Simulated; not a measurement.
A crystal relaxed with r2SCAN in a PAW code has space group Imm2 (No. 44) and a = 4.029 Å, b = 12.097 Å, c = 5.702 Å.

```csv
atom,site,x,y,z
P,4d,0.0000,0.3303,0.0008
Al,4d,0.5000,0.3201,0.2320
Xx,2a,0.0000,0.0000,0.9970
Al,2b,0.5000,0.0000,0.2875
```

r2SCAN gives a direct gap of 1.02 eV at X. HSE06 gives a direct gap of 1.33 eV at X. With PBE the gap is 0.75 eV and direct, at X. Meshes: r2SCAN 8×8×8, HSE06 4×4×4, PBE 8×8×8.

Problem. Which element is Xx?
A. Sb
B. V
C. N
D. Ta

Solution. A. Xx is Sb: Al3SbP2 as one 6-atom ordering (Imm2) on the zincblende lattice. Around P lie 4 Al at 2.38–2.41 Å; around Al lie 3 P at 2.38–2.41 Å and 1 Sb at 2.65 Å; around Sb lie 4 Al at 2.61–2.65 Å; around Al lie 2 P at 2.39 Å and 2 Sb at 2.61 Å.

Values at 0 K without nuclear motion; spin polarisation is off, and the phase may be a hypothetical one.

No spin-orbit coupling is included; it can move band edges with weight on the heavy atoms by tenths of an eV.

Timing: 6 timed runs behind this (inputs of 6 atoms) took 4.7 to 61 s of wall time each (median 23 s), on 4 threads of AMD EPYC 9R45 (Zen 5). For example: PBE band structure, 4.7 s; HSE06 single point, 61 s. This isn't a like-for-like benchmark. The hosts were shared with other jobs. The program was a development build.
